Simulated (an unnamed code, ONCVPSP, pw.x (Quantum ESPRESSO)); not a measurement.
## pw.x on bcc Ir: one setting changed

Potential: optimised norm-conserving Vanderbilt (ONCV), ONCVPSP 4.0.1.1 (patched build), PBE; core [Kr] 4d10 4f14, reference 5s2 5p6 5d7 6s1; waves: 5s+6s: rc 2.22 bohr, ncon 4, nbas 8, qcut 5.5 1/bohr, 2 projectors; 5p: rc 1.90 bohr, ncon 4, nbas 7, qcut 10.8 1/bohr, 3 projectors, debl 3.2 Ha; 5d: rc 1.84 bohr, ncon 4, nbas 8, qcut 7.3 1/bohr, 2 projectors, debl 0.6 Ha; f scattering state at 0.22 Ha: rc 1.84 bohr, ncon 4, nbas 7, qcut 8 1/bohr, 1 projector; local part: polynomial inside 1.40 bohr (lpopt 3, dvloc0 3 Ha); core correction: none.

The reference run (k-mesh 15³, cutoffs 80/320 Ry, Fermi–Dirac 0.01 Ry, mixing_beta 0.4, conv_thr 1e-9, no spin) gives -2.25 GPa at 15.159 Å³/atom, where all-electron LAPW gives -1.43 GPa. This run, with its own iteration cap, changes smearing to box, a wrong or extreme entry chosen on purpose.

```
&control
  calculation='scf', prefix='x', pseudo_dir='./', outdir='./tmp', tstress=.true., disk_io='none'
/
&system
  ibrav=0, nat=1, ntyp=1, ecutwfc=80, ecutrho=320, nbnd=17,
  occupations='smearing', smearing='box', degauss=0.01
/
&electrons
  conv_thr=1e-09, mixing_beta=0.4, electron_maxstep=70
/
ATOMIC_SPECIES
Ir 1.0 Ir.UPF
CELL_PARAMETERS angstrom
  -1.55908641 1.55908641 1.55908641
  1.55908641 -1.55908641 1.55908641
  1.55908641 1.55908641 -1.55908641
ATOMIC_POSITIONS crystal
Ir 0.0000 0.0000 0.0000
K_POINTS automatic
15 15 15 0 0 0
```

```bash
pw.x < Ir.scf.in > Ir.scf.out
```

How does the run end?

It stops with "set_occupations: smearing box unknown".

```
Error in routine  set_occupations (1):
      smearing box unknown
```

The run took about 0.6 s on one core of a shared host (Intel(R) Xeon(R) Platinum 8488C, 192 threads, 744 GiB, load 162).

Quantum ESPRESSO was version 7.5.
